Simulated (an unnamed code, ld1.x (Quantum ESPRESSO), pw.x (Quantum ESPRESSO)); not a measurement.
**Equation-of-state test of one PAW potential (B)**

ld1.x (Quantum ESPRESSO) 7.5 input, shortened:

```
&input
   title='B', zed=5., rel=1, dft='PBESOL', iswitch=3,
   config='[He] 2s2 2p1 3d-2'
 /
 &inputp
   pseudotype=3, lpaw=.true., tm=.true., lloc=-1, rcloc=1.80,
   nlcc=.true., new_core_ps=.true., rcore=1.25,
   which_augfun='PSQ', rmatch_augfun_nc=.true.
 /
6
2S  1  0   2.00   0.00  1.45  1.70  0.0
2S  1  0   0.00   0.55  1.45  1.70  0.0
2P  2  1   1.00   0.00  2.65  3.10  0.0
2P  2  1   0.00   0.75  2.65  3.10  0.0
3D  3  2  -2.00   0.35  2.35  3.10  0.0
3D  3  2  -2.00   1.60  2.35  3.10  0.0
 &test
   configts(1)='2s2 2p1'
 /
```

Crystal test: diamond B in pw.x 7.5, no spin, 11³ k-points, Fermi–Dirac smearing 0.01 Ry, cutoffs 40/320 Ry. The lattice is a test structure that the element need not adopt, and mesh and smearing are coarse.

pw.x input:

```
&control
  calculation='scf', prefix='x', pseudo_dir='./', outdir='./tmp', tstress=.true., disk_io='low'
/
&system
  ibrav=0, nat=2, ntyp=1, ecutwfc=40, ecutrho=320, nbnd=10,
  occupations='smearing', smearing='fd', degauss=0.01
/
&electrons
  conv_thr=1e-09, mixing_beta=0.4, electron_maxstep=70
/
ATOMIC_SPECIES
B 1.0 B.UPF
CELL_PARAMETERS angstrom
  0.00000000 2.01620173 2.01620173
  2.01620173 0.00000000 2.01620173
  2.01620173 2.01620173 0.00000000
ATOMIC_POSITIONS crystal
B 0.0000 0.0000 0.0000
B 0.2500 0.2500 0.2500
K_POINTS automatic
11 11 11 0 0 0
```

```bash
pw.x < B.scf.in > B.scf.out
```

Task: How does the run end?

Result: Failed (cdiaghg: S matrix not positive definite). The atomic test gives a lowest overlap eigenvalue of -0.12 in the p channel. The largest radius (3.10 bohr) exceeds half the bond length (1.65 bohr), so the spheres overlap, which is one possible source of error among others. The ghost test of this file was not conclusive. Its overlap operator is not positive definite. The logarithmic derivative shows an extra or strongly shifted pseudo pole above the reference energy (p near 1.64 Ry). The log shows:

```
Message from routine setup:
     using ibrav=0 with symmetry is DISCOURAGED, use correct ibrav instead
     lattice parameter (alat)  =       5.3883  a.u.
     unit-cell volume          =     110.6187 (a.u.)^3
     number of electrons       =         6.00
     number of Kohn-Sham states=           10
     kinetic-energy cutoff     =      40.0000  Ry
     charge density cutoff     =     320.0000  Ry
     scf convergence threshold =      1.0E-09
     Exchange-correlation= SLA  PW   PSX  PSC
     number of k points=    56  Fermi-Dirac smearing, width (Ry)=  0.0100
     iteration #  1     ecut=    40.00 Ry     beta= 0.40
     Error in routine cdiaghg (36):
     S matrix not positive definite
```
